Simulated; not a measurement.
These are results of DFT PBE, scalar-relativistic, plane waves, PAW, not measurements. Settings: cutoff 420 eV, Γ-centred meshes spaced at most about 0.3 Å⁻¹, and about 0.25 Å⁻¹ or finer for metals (2π included), Gaussian smearing. Spin is collinear in cells that carry moments; the others ran without spin or lost their moments.

Each guess is relaxed in cell and atoms at zero pressure, on a coarse mesh first where it starts far from rest and then on a converged one. The steps can't lower the symmetry of the start, but it can rise. Energies are static (0 K, no zero-point motion).

Two unrelaxed guesses for Zr3NbTe2:

A.

```cif
data_structure
_symmetry_space_group_name_H-M 'P4/mmm'
_symmetry_Int_Tables_number 123
_cell_length_a 4.3443
_cell_length_b 4.3443
_cell_length_c 7.0344
_cell_angle_alpha 90.000
_cell_angle_beta 90.000
_cell_angle_gamma 90.000
_cell_volume 132.76
loop_
_atom_site_label
_atom_site_type_symbol
_atom_site_symmetry_multiplicity
_atom_site_Wyckoff_symbol
_atom_site_fract_x
_atom_site_fract_y
_atom_site_fract_z
_atom_site_occupancy
Zr1 Zr 2 g 0.00000 0.00000 0.69124 1
Zr2 Zr 1 d 0.50000 0.50000 0.50000 1
Nb1 Nb 1 a 0.00000 0.00000 0.00000 1
Te1 Te 2 f 0.00000 0.50000 0.00000 1
```

B.

```cif
data_structure
_symmetry_space_group_name_H-M 'P6/mmm'
_symmetry_Int_Tables_number 191
_cell_length_a 4.2876
_cell_length_b 4.2876
_cell_length_c 8.7801
_cell_angle_alpha 90.000
_cell_angle_beta 90.000
_cell_angle_gamma 120.000
_cell_volume 139.78
loop_
_atom_site_label
_atom_site_type_symbol
_atom_site_symmetry_multiplicity
_atom_site_Wyckoff_symbol
_atom_site_fract_x
_atom_site_fract_y
_atom_site_fract_z
_atom_site_occupancy
Zr1 Zr 2 d 0.33333 0.66667 0.50000 1
Zr2 Zr 1 a 0.00000 0.00000 0.00000 1
Nb1 Nb 1 b 0.00000 0.00000 0.50000 1
Te1 Te 2 e 0.00000 0.00000 0.73486 1
```

Question: Where do they end, and which end is lower?

Answer: B ends lower, by 0.32 eV/atom. A: P4/mmm at 22.1 Å³/atom → P4/mmm at 34.6 Å³/atom; B: P6/mmm at 23.3 Å³/atom → P6/mmm at 37.8 Å³/atom. Counting Te atoms around Nb and Zr (those within 1.25 times the shortest such distance or 1.15 times the sum of covalent radii; the shortest distance is added where it is long for a bond; a slash parts the counts of unlike sites), the end of A has Zr 4 from 3.7 Å/8 from 4.7 Å, Nb 4 and the end of B has Zr 2/6 from 3.9 Å, Nb 2. End of A. Conventional cell: a = 5.157 Å, c = 7.808 Å. Zr on a site of symmetry 4mm has 1 Zr at 2.51 Å, 1 Nb at 2.65 Å, 4 Te at 3.70 Å and 4 Zr at 3.86 Å; Nb has 4 Te at 2.58 Å and 2 Zr at 2.65 Å; Te is surrounded by 2 Nb at 2.58 Å; 1 more site not described. End of B. Conventional cell: a = 4.914 Å, c = 10.840 Å. Zr on a site of symmetry -6m2 is surrounded by 3 Zr at 2.84 Å and 3 Nb at 2.84 Å; Nb is surrounded by 2 Te at 2.74 Å and 6 Zr at 2.84 Å; Te is surrounded by 1 Zr at 2.68 Å and 1 Nb at 2.74 Å; 1 more site not described.

Ends held by symmetry can be saddle points. Neither end is the lowest form computed: that has space group P6mm (No. 183) and lies 0.65 eV/atom below the better end. Even the lowest of the cells shown lies +0.78 eV/atom against the elements. These runs have no spin–orbit coupling, which can matter for Te. Another magnetic order may lie lower. Some types were kept out of the candidates beforehand, so the set may lack a known form.
